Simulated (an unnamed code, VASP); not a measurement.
## Cr: VASP beside the unnamed code

```
CELL_PARAMETERS angstrom
0.00000 1.79029 1.79029
1.79029 0.00000 1.79029
1.79029 1.79029 0.00000
ATOMIC_POSITIONS crystal
Cr 0.00000 0.00000 0.00000
```

Alike in both runs: functional PBEsol; k mesh 15 × 15 × 15; occupations fermi-dirac, width 0.1 eV; no spin polarisation.

The unnamed code relaxed the structure, and its values are those at the end. VASP's run is a single point on that final structure, the one shown.

```csv
,VASP,unnamed code
version,VASP 6.6.1,unnamed code
potentials or method,"VASP PAW PBE potentials, release 64 (Cr_pv)","plane waves (420 eV) with PAW, scalar-relativistic"
plane-wave cutoff (eV),520,420
valence electrons in the cell,12,14
```

```tsv
	VASP	unnamed code	unnamed code less VASP
pressure (GPa)	-0.5	0.0	+0.52
```

The two sets of potentials don't hold the same shells in valence. The unnamed code warned: «pseudo_functional_mismatch».

Caveats: the PAW data sets were made with another functional, which shifts forces and pressure a little (VASP); the run has no spin polarisation. Spin polarisation is off, so any magnetic state and its effect on volume and gap are missing.
